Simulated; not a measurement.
**The perfect (9,0) GaN nanotube**

Wanted: the relaxed geometry and the bands of the (9,0) GaN nanotube.

Program: an electronic-structure code. Level of theory: DFT PBE, plane waves, PAW; relaxation of a wire's period, in the first sound run; inputs show where later runs differ. Results are calculated unless marked as measured.

### Step 1. Set-up

The cell holds 36 atoms: 18 Ga and 18 N. Cell: a = 15.980 Å, b = 15.840 Å, c = 5.550 Å, α = 90.0°, β = 90.0°, γ = 90.0°. Vacuum lies along a and b. The structure's axis is c.

Coordinates:

```xyz
36
Lattice="15.9800 0.0000 0.0000 0.0000 15.8400 0.0000 0.0000 0.0000 5.5500" Properties=species:S:1:pos:R:3
Ga    3.6768    9.4899    0.0000
Ga    3.6768    6.3503    0.0000
Ga    5.6949   11.8950    0.0000
Ga    5.6949    3.9452    0.0000
Ga    8.7868   12.4402    0.0000
Ga    8.7868    3.4000    0.0000
Ga   11.5058   10.8704    0.0000
Ga   11.5058    4.9698    0.0000
Ga   12.5796    7.9201    0.0000
N     3.6768    9.4899    1.8500
N     3.6768    6.3503    1.8500
N     5.6949   11.8950    1.8500
N     5.6949    3.9452    1.8500
N     8.7868   12.4402    1.8500
N     8.7868    3.4000    1.8500
N    11.5058   10.8704    1.8500
N    11.5058    4.9698    1.8500
N    12.5796    7.9201    1.8500
Ga    3.4000    7.9201    2.7750
Ga    4.4738   10.8704    2.7750
Ga    4.4738    4.9698    2.7750
Ga    7.1928   12.4402    2.7750
Ga    7.1928    3.4000    2.7750
Ga   10.2847   11.8950    2.7750
Ga   10.2847    3.9452    2.7750
Ga   12.3028    9.4899    2.7750
Ga   12.3028    6.3503    2.7750
N     3.4000    7.9201    4.6250
N     4.4738   10.8704    4.6250
N     4.4738    4.9698    4.6250
N     7.1928   12.4402    4.6250
N     7.1928    3.4000    4.6250
N    10.2847   11.8950    4.6250
N    10.2847    3.9452    4.6250
N    12.3028    9.4899    4.6250
N    12.3028    6.3503    4.6250
```

### Step 2. Relaxing the period

Band widths follow the bond lengths, so the wire is relaxed first. The atoms and the third cell vector are free; the box across stays fixed as vacuum. A Fermi-Dirac smearing is set since the result may be a metal. The pressure printed is a third of the stress's trace over the whole box, vacuum included; only the stress along the axis is relaxed.

Input file input.yaml:

```yaml
crystal:
  lattice:
    - [15.98, 0.0, 0.0]
    - [0.0, 15.84, 0.0]
    - [0.0, 0.0, 5.55]
  atoms:
    - { symbol: Ga, position: [0.230087584, 0.599109343, 0.0] }
    - { symbol: Ga, position: [0.230087584, 0.400901197, 0.0] }
    - { symbol: Ga, position: [0.356377129, 0.750945592, 0.0] }
    - { symbol: Ga, position: [0.356377129, 0.249064948, 0.0] }
    - { symbol: Ga, position: [0.549863938, 0.785364076, 0.0] }
    - { symbol: Ga, position: [0.549863938, 0.214646465, 0.0] }
    - { symbol: Ga, position: [0.720013382, 0.686260003, 0.0] }
    - { symbol: Ga, position: [0.720013382, 0.313750538, 0.0] }
    - { symbol: Ga, position: [0.787210645, 0.50000527, 0.0] }
    - { symbol: "N", position: [0.230087584, 0.599109343, 0.333333333] }
    - { symbol: "N", position: [0.230087584, 0.400901197, 0.333333333] }
    - { symbol: "N", position: [0.356377129, 0.750945592, 0.333333333] }
    - { symbol: "N", position: [0.356377129, 0.249064948, 0.333333333] }
    - { symbol: "N", position: [0.549863938, 0.785364076, 0.333333333] }
    - { symbol: "N", position: [0.549863938, 0.214646465, 0.333333333] }
    - { symbol: "N", position: [0.720013382, 0.686260003, 0.333333333] }
    - { symbol: "N", position: [0.720013382, 0.313750538, 0.333333333] }
    - { symbol: "N", position: [0.787210645, 0.50000527, 0.333333333] }
    - { symbol: Ga, position: [0.212765957, 0.50000527, 0.5] }
    - { symbol: Ga, position: [0.279963221, 0.686260003, 0.5] }
    - { symbol: Ga, position: [0.279963221, 0.313750538, 0.5] }
    - { symbol: Ga, position: [0.450112665, 0.785364076, 0.5] }
    - { symbol: Ga, position: [0.450112665, 0.214646465, 0.5] }
    - { symbol: Ga, position: [0.643599473, 0.750945592, 0.5] }
    - { symbol: Ga, position: [0.643599473, 0.249064948, 0.5] }
    - { symbol: Ga, position: [0.769889018, 0.599109343, 0.5] }
    - { symbol: Ga, position: [0.769889018, 0.400901197, 0.5] }
    - { symbol: "N", position: [0.212765957, 0.50000527, 0.833333333] }
    - { symbol: "N", position: [0.279963221, 0.686260003, 0.833333333] }
    - { symbol: "N", position: [0.279963221, 0.313750538, 0.833333333] }
    - { symbol: "N", position: [0.450112665, 0.785364076, 0.833333333] }
    - { symbol: "N", position: [0.450112665, 0.214646465, 0.833333333] }
    - { symbol: "N", position: [0.643599473, 0.750945592, 0.833333333] }
    - { symbol: "N", position: [0.643599473, 0.249064948, 0.833333333] }
    - { symbol: "N", position: [0.769889018, 0.599109343, 0.833333333] }
    - { symbol: "N", position: [0.769889018, 0.400901197, 0.833333333] }
kpoints:
  mp_grid: { grid: [1, 1, 15] }
scf:
  occupations: { method: fermi_dirac, width: 0.05 }
hamiltonian:
  xc: pbe
relax:
  cell: { fix: [a, b, alpha, beta, gamma] }
  max_steps: 45
  f_tol: 0.03
```

Run with:

```bash
$ dft run input.yaml --threads 4 --pin off --max-ram 16384MiB --backend cpu --events-out ev --progress --plain --runs-dir out
```

Numbers of over 12 decimals in the logs are rounded to 6 here.

Output:

```text
Engine: dft, aarch64-unknown-linux-gnu
Pseudopotentials: kind: paw
Pseudopotential: Ga, paw, valence charge 13, recommended cutoff 420 eV (normal), Ga.paw
Pseudopotential: N, paw, valence charge 5, recommended cutoff 420 eV (normal), N.paw
Functional definition: PBE
  parameter kappa = 0.804
  parameter beta = 0.066725
  exchange = pbe_x(kappa = kappa, mu = beta*pi^2/3)
  correlation = pbe_c(beta = beta)
Crystal: 36 atoms, lattice volume = 1404.834 Å³
Basis set: ecut = 420 eV, 27503 PW (Γ), exchange–correlation on 216×216×80 points (8 copies of the dense FFT grid, shifted against one another)
Bands: 198, of which v1, the nominal top of the filled ones, is band 162 counted from 1 (161 counted from 0)
Symmetry: 4 space group operations
Space group: Pmc21 (ITA 26), of the structure as read, at distance tolerance 1.1e-4 Å
k-points: 8 of 15 (time reversal used)
Non-local potential: Ga, projectors of the file, l = 0: 2, l = 1: 2, l = 2: 3, l = 3: 1
Non-local potential: N, projectors of the file, l = 0: 2, l = 1: 2, l = 2: 1
PAW form: soft (Blöchl's): semilocal exchange-correlation on the pseudo side does not see the compensation charge
PAW one-centre angular grid: Ga, 590 points (default); XC on 64 Gauss nodes
PAW one-centre angular grid: N, 110 points (default); XC on 64 Gauss nodes
Initial density: superposition of atomic densities (neutral atoms: chi_scale 0, normalization atom), corrected by the library's trained network
Initial wavefunctions: pseudopotential atomic-orbital guess
Functional: x = pbe(κ = 0.804, μ = 0.219515), c = pbe(β = 0.066725)
SCF iter   1: F=—  HF=-75007.367196 eV  |F-HF|=—  |Δ(HF+E_count)|=         —  Δρ=2.03e-3  dr2=4.00e-2  ethr=1.77e-3  ⟨swp⟩=6.0  Hψ=6651  notcnv=0  defer=50
preconditioner: auto → Resta (q_TF=auto, 2.137 Å⁻¹)  ε∞=2.5  [insulator: Δε(μ)=1.882 eV  Ē_g=14.766 eV  σ=0.050 eV  W_gap=1.00  n_scr=234 (ndim 8)  ℏωp=17.8 eV  f_vac=0.593  D(μ)=0.00/eV (n_scr^D=0)  ε∞_Penn≈2.5  vacuum switching on, ρ_ref=1.6e-2 e/Å³]
SCF iter   2: F=—  HF=-75007.382519 eV  |F-HF|=—  |Δ(HF+E_count)|=   1.53e-2  Δρ=8.70e-4  dr2=5.97e-3  ethr=1.24e-5  ⟨swp⟩=2.0  Hψ=2303  notcnv=0  defer=243
SCF iter   3: F=—  HF=-75007.389509 eV  |F-HF|=—  |Δ(HF+E_count)|=   6.99e-3  Δρ=4.13e-4  dr2=1.46e-3  ethr=1.84e-6  ⟨swp⟩=2.0  Hψ=1801  notcnv=0  defer=243
SCF iter   4: F=—  HF=-75007.390985 eV  |F-HF|=—  |Δ(HF+E_count)|=   1.48e-3  Δρ=7.74e-5  dr2=5.86e-5  ethr=4.52e-7  ⟨swp⟩=2.0  Hψ=2663  notcnv=0  defer=243
SCF iter   5: F=—  HF=-75007.391126 eV  |F-HF|=—  |Δ(HF+E_count)|=   1.41e-4  Δρ=2.83e-5  dr2=8.29e-6  ethr=1.81e-8  ⟨swp⟩=2.0  Hψ=2635  notcnv=0  defer=243
SCF iter   6: F=—  HF=-75007.391135 eV  |F-HF|=—  |Δ(HF+E_count)|=   9.00e-6  Δρ=8.38e-6  dr2=1.03e-6  ethr=2.56e-9  ⟨swp⟩=2.0  Hψ=2635  notcnv=0  defer=243
SCF iter   7: F=—  HF=-75007.391136 eV  |F-HF|=—  |Δ(HF+E_count)|=   1.07e-6  Δρ=3.51e-6  dr2=1.99e-7  ethr=3.19e-10  ⟨swp⟩=2.0  Hψ=2635  notcnv=0  defer=243
SCF iter   8: F=-75007.391136 eV  HF=-75007.391136 eV  |F-HF|=1.41e-8  |Δ(HF+E_count)|=   2.14e-9  Δρ=1.35e-6  dr2=2.04e-8  ethr=3.09e-11  ⟨swp⟩=4.0  Hψ=4677  notcnv=0
SCF 1 converged in 8 iterations: F = -75007.391136 eV  dr2 = 2.04e-8
  greatest PAW one-centre occupation: 0.996 electrons in one spin orbital (limit 2), on the Ga atom at site 4 (counted from 0), in its partial waves of l = 2
relax step   1: F+E_penalty+E_count = -75007.39113640 eV  Δ(F+E_penalty+E_count) = +0.000e0 eV  max|allowed force component| = 5.446e-1 eV/Å  Δτ_max = 0.0000 Å  P = +1.009 GPa  Ω = 1404.834 Å³  fix = [a, b, alpha, beta, gamma]  reactions: a +1.151, b +1.152 GPa  (8 SCF iters, dr2 threshold 1.00e-7 eV, accepted)
Crystal: 36 atoms, lattice volume = 1403.156 Å³
Basis set: ecut = 420 eV, 27447 PW (Γ), exchange–correlation on 216×216×80 points (8 copies of the dense FFT grid, shifted against one another)
Initial density: handed on by an earlier stage of this run
Initial wavefunctions: those handed on with the density
iter 1 solved again at ethr=4.31e-4 eV; its pass at ethr=3.10e-3 eV (dr2=1.40e0 eV) is discarded
SCF iter   1: F=—  HF=-75008.380189 eV  |F-HF|=—  |Δ(HF+E_count)|=         —  Δρ=6.41e-3  dr2=1.44e0  ethr=4.31e-4  ⟨swp⟩=4.8  Hψ=6309  notcnv=0  defer=1
preconditioner: auto → Resta (q_TF=auto, 2.137 Å⁻¹)  ε∞=2.5  [insulator: Δε(μ)=1.955 eV  Ē_g=14.735 eV  σ=0.050 eV  W_gap=1.00  n_scr=234 (ndim 8)  ℏωp=17.8 eV  f_vac=0.591  D(μ)=0.00/eV (n_scr^D=0)  ε∞_Penn≈2.5  vacuum switching on, ρ_ref=1.6e-2 e/Å³]
SCF iter   2: F=—  HF=-75007.985944 eV  |F-HF|=—  |Δ(HF+E_count)|=   3.94e-1  Δρ=2.48e-3  dr2=7.54e-2  ethr=4.31e-4  ⟨swp⟩=4.1  Hψ=2786  notcnv=0  defer=33
SCF iter   3: F=—  HF=-75007.965816 eV  |F-HF|=—  |Δ(HF+E_count)|=   2.01e-2  Δρ=7.90e-4  dr2=4.73e-3  ethr=2.33e-5  ⟨swp⟩=2.0  Hψ=2369  notcnv=0  defer=39
SCF iter   4: F=—  HF=-75007.965429 eV  |F-HF|=—  |Δ(HF+E_count)|=   3.88e-4  Δρ=2.22e-4  dr2=5.55e-4  ethr=1.46e-6  ⟨swp⟩=2.0  Hψ=2677  notcnv=0  defer=39
SCF iter   5: F=—  HF=-75007.965413 eV  |F-HF|=—  |Δ(HF+E_count)|=   1.60e-5  Δρ=8.63e-5  dr2=6.76e-5  ethr=1.71e-7  ⟨swp⟩=2.0  Hψ=2823  notcnv=0  defer=53
SCF iter   6: F=—  HF=-75007.965428 eV  |F-HF|=—  |Δ(HF+E_count)|=   1.51e-5  Δρ=2.07e-5  dr2=7.07e-6  ethr=2.09e-8  ⟨swp⟩=2.5  Hψ=2334  notcnv=0  defer=53
SCF iter   7: F=-75007.965427 eV  HF=-75007.965427 eV  |F-HF|=4.72e-7  |Δ(HF+E_count)|=   2.77e-7  Δρ=7.12e-6  dr2=1.13e-6  ethr=1.11e-9  ⟨swp⟩=4.0  Hψ=5352  notcnv=0
SCF 2 converged in 7 iterations: F = -75007.965427 eV  dr2 = 1.13e-6
  greatest PAW one-centre occupation: 0.996 electrons in one spin orbital (limit 2), on the Ga atom at site 18 (counted from 0), in its partial waves of l = 2
relax step   2: F+E_penalty+E_count = -75007.96542701 eV  Δ(F+E_penalty+E_count) = -5.743e-1 eV  max|allowed force component| = 1.239e-1 eV/Å  Δτ_max = 0.0925 Å  P = +0.392 GPa  Ω = 1403.156 Å³  energy of the carried Pulay correction = +1.453e-3 eV  fix = [a, b, alpha, beta, gamma]  reactions: a +0.472, b +0.473 GPa  (7 SCF iters, dr2 threshold 3.60e-6 eV, accepted)
Crystal: 36 atoms, lattice volume = 1401.811 Å³
Basis set: ecut = 420 eV, 27415 PW (Γ), exchange–correlation on 216×216×80 points (8 copies of the dense FFT grid, shifted against one another)
iter 1 solved again at ethr=7.75e-5 eV; its pass at ethr=3.10e-3 eV (dr2=2.51e-1 eV) is discarded
SCF iter   1: F=—  HF=-75008.072192 eV  |F-HF|=—  |Δ(HF+E_count)|=         —  Δρ=3.61e-3  dr2=2.67e-1  ethr=7.75e-5  ⟨swp⟩=3.0  Hψ=5258  notcnv=0
[...]
iter 1 solved again at ethr=4.70e-8 eV; its pass at ethr=3.10e-3 eV (dr2=1.52e-4 eV) is discarded
SCF iter   1: F=—  HF=-75008.001039 eV  |F-HF|=—  |Δ(HF+E_count)|=         —  Δρ=9.01e-6  dr2=1.56e-7  ethr=4.70e-8  ⟨swp⟩=4.0  Hψ=11991  notcnv=0
preconditioner: auto → Resta (q_TF=auto, 2.137 Å⁻¹)  ε∞=2.5  [insulator: Δε(μ)=1.954 eV  Ē_g=14.752 eV  σ=0.050 eV  W_gap=1.00  n_scr=234 (ndim 8)  ℏωp=17.9 eV  f_vac=0.589  D(μ)=0.00/eV (n_scr^D=0)  ε∞_Penn≈2.5  vacuum switching on, ρ_ref=1.6e-2 e/Å³]
SCF iter   2: F=—  HF=-75008.001039 eV  |F-HF|=—  |Δ(HF+E_count)|=   1.64e-7  Δρ=4.68e-6  dr2=6.05e-8  ethr=4.82e-11  ⟨swp⟩=3.0  Hψ=3709  notcnv=0
SCF iter   3: F=—  HF=-75008.001039 eV  |F-HF|=—  |Δ(HF+E_count)|=   1.45e-7  Δρ=1.72e-6  dr2=9.53e-9  ethr=1.87e-11  ⟨swp⟩=2.0  Hψ=2752  notcnv=0
SCF iter   4: F=—  HF=-75008.001039 eV  |F-HF|=—  |Δ(HF+E_count)|=   2.03e-8  Δρ=2.54e-7  dr2=8.19e-10  ethr=2.94e-12  ⟨swp⟩=2.0  Hψ=2880  notcnv=0
SCF iter   5: F=-75008.001039 eV  HF=-75008.001039 eV  |F-HF|=5.82e-11  |Δ(HF+E_count)|=  2.91e-11  Δρ=1.04e-7  dr2=1.31e-10  ethr=1.00e-12  ⟨swp⟩=4.1  Hψ=4992  notcnv=0
SCF 5 converged in 5 iterations: F = -75008.001039 eV  dr2 = 1.31e-10
relax step   5: F+E_penalty+E_count = -75008.00103912 eV  Δ(F+E_penalty+E_count) = +2.713e-3 eV  max|allowed force component| = 4.786e-3 eV/Å  Δτ_max = 0.0000 Å  P = +0.003 GPa  Ω = 1401.254 Å³  fix = [a, b, alpha, beta, gamma]  reactions: a +0.001, b +0.003 GPa  stress off target by 5.74e-3 GPa on what of the cell is left free  SCF on the basis re-selected at this cell (its energy is not comparable with the rows above)  (5 SCF iters)
basis re-selected at this cell: Δ(F+E_penalty+E_count) = +2.713e-3 eV, ΔP = -0.003 GPa vs the last step (what re-selecting the basis moved, of the pressure what is left beyond the Pulay correction that the steps carried, after the strain that the cell walked since its last selection, with what the two solves' SCF thresholds leave and, on support functions, any second-order correction that the steps lacked; it is no m [...]
SCF converged after 5 iterations
Free energy (F): -75008.001039 eV
Harris-Foulkes:  -75008.001039 eV  (|F-HF|=5.82e-11)
Internal energy: -75008.001039 eV  (E = F + TS)
E sigma→0 (E₀):  -75008.001039 eV
Fermi energy:    -0.052783 eV
--- Per-component energies (eV) ---
  E_band       = -3495.748126
  E_kinetic    = 4397.870577
  E_local      = -110083.984857  (includes V_loc(G=0)·N_el)
  E_nonlocal   = 8512.086660
  E_hartree    = 51936.596522
  E_xc         = -2298.519876
  E_vxc        = -2383.628034  (∫ρ·V_xc dr)
  E_paw        = -38129.971283  (= ΣΔE_a)
  E_vpaw       = -7811.285099  (= ΣTr[D̂ρ^β])
  E_aug_tail   = -0.000731  (compensation charges beyond the density's cutoff)
  E_ewald      = 10657.921948
  E_smearing   = -0.000000  (= −TS)
  E_closure    = -0.000000  (closes the sum)
  Σ components = -75008.001039   (vs F -75008.001039, Δ=0.00e0)
--- Forces (eV/Å), atoms counted from 1 ---
  atom   1  Ga    -0.00321714     0.00122811    -0.00457572
  atom   2  Ga    -0.00321714    -0.00122811    -0.00457572
  atom   3  Ga    -0.00173369     0.00301061    -0.00473142
  atom   4  Ga    -0.00173369    -0.00301061    -0.00473142
  atom   5  Ga     0.00053643     0.00326597    -0.00476538
  atom   6  Ga     0.00053643    -0.00326597    -0.00476538
  atom   7  Ga     0.00280854     0.00230111    -0.00469830
  atom   8  Ga     0.00280854    -0.00230111    -0.00469830
  atom   9  Ga     0.00311168     0.00000000    -0.00440576
  atom  10  N      0.00193304    -0.00051734     0.00453087
  atom  11  N      0.00193304     0.00051734     0.00453087
  atom  12  N      0.00135312    -0.00211221     0.00475638
  atom  13  N      0.00135312     0.00211221     0.00475638
  atom  14  N     -0.00048524    -0.00258771     0.00478571
  atom  15  N     -0.00048524     0.00258771     0.00478571
  atom  16  N     -0.00195929    -0.00138623     0.00468149
  atom  17  N     -0.00195929     0.00138623     0.00468149
  atom  18  N     -0.00161425     0.00000000     0.00443916
  atom  19  Ga    -0.00311168     0.00000000    -0.00440576
  atom  20  Ga    -0.00280854     0.00230111    -0.00469830
  atom  21  Ga    -0.00280854    -0.00230111    -0.00469830
  atom  22  Ga    -0.00053643     0.00326597    -0.00476538
  atom  23  Ga    -0.00053643    -0.00326597    -0.00476538
  atom  24  Ga     0.00173369     0.00301061    -0.00473142
  atom  25  Ga     0.00173369    -0.00301061    -0.00473142
  atom  26  Ga     0.00321714     0.00122811    -0.00457572
  atom  27  Ga     0.00321714    -0.00122811    -0.00457572
  atom  28  N      0.00161425     0.00000000     0.00443916
  atom  29  N      0.00195929    -0.00138623     0.00468149
  atom  30  N      0.00195929     0.00138623     0.00468149
  atom  31  N      0.00048524    -0.00258771     0.00478571
  atom  32  N      0.00048524     0.00258771     0.00478571
  atom  33  N     -0.00135312    -0.00211221     0.00475638
  atom  34  N     -0.00135312     0.00211221     0.00475638
  atom  35  N     -0.00193304    -0.00051734     0.00453087
  atom  36  N     -0.00193304     0.00051734     0.00453087
  max |Σ_I F_I| component: 1.33e-6 eV/Å
--- Stress (GPa, compression-positive) ---
        0.001487      -0.000000       0.000000
       -0.000000       0.003269      -0.000000
        0.000000      -0.000000       0.005740
  P = ⅓ Tr σ = 0.0035 GPa (0.035 kbar)
--- Relaxed structure (4 steps of the walk, 4 accepted, 1 SCFs on fresh bases) ---
  F+E_penalty+E_count = -75008.00103912 eV   max|allowed force component| = 4.786e-3 eV/Å   (the final SCF, on the basis selected at the relaxed cell)
  cell:  # Å, volume = 1401.2540 Å³
    - [15.98, 0.0, 0.0]
    - [0.0, 15.84, 0.0]
    - [0.0, 0.0, 5.535858]
  atoms:
    - { symbol: Ga, position: [0.229476, 0.599273, -0.0007082] }
    - { symbol: Ga, position: [0.229476, 0.400727, -0.0007082] }
    - { symbol: Ga, position: [0.356102, 0.751294, -0.000713542] }
    - { symbol: Ga, position: [0.356102, 0.248706, -0.000713542] }
    - { symbol: Ga, position: [0.549955, 0.785734, -0.000717492] }
    - { symbol: Ga, position: [0.549955, 0.214266, -0.000717492] }
    - { symbol: Ga, position: [0.720465, 0.686541, -0.000711552] }
    - { symbol: Ga, position: [0.720465, 0.313459, -0.000711552] }
    - { symbol: Ga, position: [0.787905, 0.500000, -0.000709983] }
    - { symbol: N, position: [0.222251, 0.601932, 0.334051] }
    - { symbol: N, position: [0.222251, 0.398068, 0.334051] }
    - { symbol: N, position: [0.352260, 0.758018, 0.334044] }
    - { symbol: N, position: [0.352260, 0.241982, 0.334044] }
    - { symbol: N, position: [0.551286, 0.793362, 0.334037] }
    - { symbol: N, position: [0.551286, 0.206638, 0.334037] }
    - { symbol: N, position: [0.726356, 0.691533, 0.334046] }
    - { symbol: N, position: [0.726356, 0.308467, 0.334046] }
    - { symbol: N, position: [0.795602, 0.500000, 0.334058] }
    - { symbol: Ga, position: [0.212072, 0.500000, 0.499290] }
    - { symbol: Ga, position: [0.279512, 0.686541, 0.499288] }
    - { symbol: Ga, position: [0.279512, 0.313459, 0.499288] }
    - { symbol: Ga, position: [0.450022, 0.785734, 0.499283] }
    - { symbol: Ga, position: [0.450022, 0.214266, 0.499283] }
    - { symbol: Ga, position: [0.643875, 0.751294, 0.499286] }
    - { symbol: Ga, position: [0.643875, 0.248706, 0.499286] }
    - { symbol: Ga, position: [0.770500, 0.599273, 0.499292] }
    - { symbol: Ga, position: [0.770500, 0.400727, 0.499292] }
    - { symbol: N, position: [0.204375, 0.500000, 0.834058] }
    - { symbol: N, position: [0.273620, 0.691533, 0.834046] }
    - { symbol: N, position: [0.273620, 0.308467, 0.834046] }
    - { symbol: N, position: [0.448691, 0.793362, 0.834037] }
    - { symbol: N, position: [0.448691, 0.206638, 0.834037] }
    - { symbol: N, position: [0.647717, 0.758018, 0.834044] }
    - { symbol: N, position: [0.647717, 0.241982, 0.834044] }
    - { symbol: N, position: [0.777726, 0.601932, 0.834051] }
    - { symbol: N, position: [0.777726, 0.398068, 0.834051] }
```

Elapsed: 6.8 min, on 4 threads of Arm Neoverse V1, shared host; peak memory 5.1 GiB; 26 min of CPU time.

(Continued in part 2 of 3.)

[Logs are printed without paths, hosts, clocks, repeated set-up lines and the standing remarks that a program may print on its own settings, such as how far it seeks lower states.]

[Hosts, paths, dates, database ids (printed as entryN), source tags and the programs' standing remarks are cut or masked in the printed files.]
